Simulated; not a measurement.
Computed with DFT PBE, scalar-relativistic, plane waves, PAW. All cells share a 420 eV cutoff and Γ-centred k meshes spaced at most about 0.3 Å⁻¹ (about 0.25 or finer for metals, 2π included). Spin is collinear in cells that carry moments; the others ran without spin or lost their moments.

These are static total energies at zero pressure.

Two forms of GaO2 were relaxed alike.

A. (no moments)

```
CELL_PARAMETERS angstrom
3.06030 0.00000 0.00000
-1.53015 2.65030 0.00000
0.00000 0.00000 3.99797
ATOMIC_POSITIONS crystal
Ga 0.00000 0.00000 0.00000
O 0.33333 0.66667 0.23698
O 0.66667 0.33333 0.76302
```

B. (parallel moments up to 0.5 μB)

```
CELL_PARAMETERS angstrom
1.49531 0.86332 5.44626
-1.49531 0.86332 5.44626
0.00000 -1.72664 5.44626
ATOMIC_POSITIONS crystal
Ga 0.00001 0.00001 0.00001
O 0.26819 0.26819 0.26819
O 0.39850 0.39850 0.39850
```

Question: Which is lower in energy, and by how much?

Answer: A is lower, by 104 meV/atom. A has the cadmium iodide type, space group P-3m1 (No. 164), 10.8 Å³/atom and no gap on its mesh; B has the 3R molybdenite type, space group R3m (No. 160), 14.1 Å³/atom and a gap of 0.57 eV. Counting O atoms around Ga (those within 1.25 times the shortest such distance or 1.15 times the sum of covalent radii), A and B both have Ga 6. Their magnetic states differ too. Both come from invented guesses. The lowest form computed isn't among them: it has space group P3_121 (No. 152), 12.0 Å³/atom and lies 75 meV/atom below the best shown.

No dispersion correction is applied, so the spacing and binding between layers, chains or molecules are poorly described (P-3m1, R3m), and this can change margins and order among such cells. Kohn–Sham gaps at this level usually fall short of measured ones. In P-3m1 an odd number of electrons in the primitive cell allows no gap without spin; a larger cell or a magnetic state could open one. A magnetic state wasn't ruled out in cells without spin, among them P-3m1. The magnetic state reached may not be the lowest. Cells relaxed within their symmetry can be saddle points. Some types were kept out of the candidates beforehand, so the set may lack a known form.
